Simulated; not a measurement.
Computed with an electronic-structure code (plane waves, PAW, 420 eV cutoff): PBE, scalar-relativistic, no spin polarisation, Γ-centred 8×8×10 mesh, 0.05 eV Gaussian smearing; PAW files: the program's generated set soft_2.

A crystal of composition XSe, relaxed at this level of theory, gives this pattern between 10° and 80°.

Cu Kα1 powder pattern (kinematic, no thermal factors).
| 2θ (°) | relative intensity |
| --- | --- |
| 25.51 | 17 |
| 36.39 | 100 |
| 44.97 | 6 |
| 52.41 | 18 |
| 59.17 | 8 |
| 65.48 | 37 |
| 77.29 | 11 |

Problem. Which lattice and cell does the pattern come from?

Solution. Cubic, space group Pm-3m (No. 221), a = 3.489 Å, b = 3.489 Å, c = 3.489 Å, α = 90.00°, β = 90.00°, γ = 90.00°. The line positions fix the lattice at most, not the space group, and lines under 1 % of the strongest aren't listed; this is the group of the computed cell.

A compound XSe has these computed properties.

```json
{
  "Band gap": "zero (metallic)",
  "Density of states at the Fermi level": "1.4 states/(eV·atom)",
  "Bader charges": "X 1.38; Se -1.38 e",
  "f electrons (orthogonalised atomic orbitals)": "X 13.99",
  "Formation energy from the elements (0 K, uncorrected)": "-1.28 eV/atom",
  "Bulk modulus (Birch–Murnaghan)": "81 GPa",
  "Pressure derivative B0′": "4.3"
}
```

Sites: X on 1b, Se on 1a.

Problem. Which element is X?
A. Tm
B. Ta
C. Lu
D. Yb

Solution. C. X is Lu, so the compound is LuSe.

The start was a prototype's sites filled with these elements. The Crystallography Open Database lists the compound in space group Fm-3m (rock salt), so this is a trial structure.

For elements this heavy, spin–orbit coupling would shift levels and gaps; it isn't included here.

Wall times with 4 atoms in the input, where recorded: PBE fixed-volume relaxation (7 runs), 30 to 39 s each; PBE single point, 65 s. They ran on 2 threads of Arm Neoverse V1. Launch command: `dft run input.yaml --threads 2 --pin off --max-ram 2662MiB --backend cpu --events-out ev --progress --plain --runs-dir out`. The times give a sense of scale, and aren't a controlled comparison. The hosts were shared with other jobs. The program was a development build.
